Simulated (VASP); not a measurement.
BaO, 2 atoms in the cell. Symmetry: Pm-3m, No. 221, cubic system. Conventional cell: a = 3.334 Å, b = 3.334 Å, c = 3.334 Å, α = 90.00°, β = 90.00°, γ = 90.00°. Around Ba (site symmetry m-3m) lie 8 O at 2.89 Å. Around O (site symmetry m-3m) lie 8 Ba at 2.89 Å. The cell comes from a database or a generator and needn't be the stable form of this composition.

- Program: VASP 6.6.1
- Task: single point
- Functional: PBE
- Potentials or basis: VASP PAW PBE potentials, release 64 (Ba_sv, O)
- Cutoff: 520 eV
- k mesh: 8 × 8 × 8
- Occupations: gaussian, width 0.02 eV
- Spin: no spin polarisation
- Dipole correction: no
- Further INCAR settings: ALGO = Normal; EDIFF = 1e-07; NBANDS = 15

Potentials or basis: VASP PAW PBE potentials, release 64 (Ba_sv, O).

Command:

```bash
$ cat potpaw_PBE.64/Ba_sv/POTCAR potpaw_PBE.64/O/POTCAR > POTCAR
$ mpirun -np 1 vasp_std > vasp.out
```

Hardware: 1 thread of Intel(R) Xeon(R) 6975P-C (Granite Rapids), on a shared host.

Task: Estimate the wall time of this run.

Result: Run time: 9.9 s on 1 thread of Intel(R) Xeon(R) 6975P-C (Granite Rapids) (shared host), peak memory 0.16 GiB. Counts: scf iterations 14, k points 35.
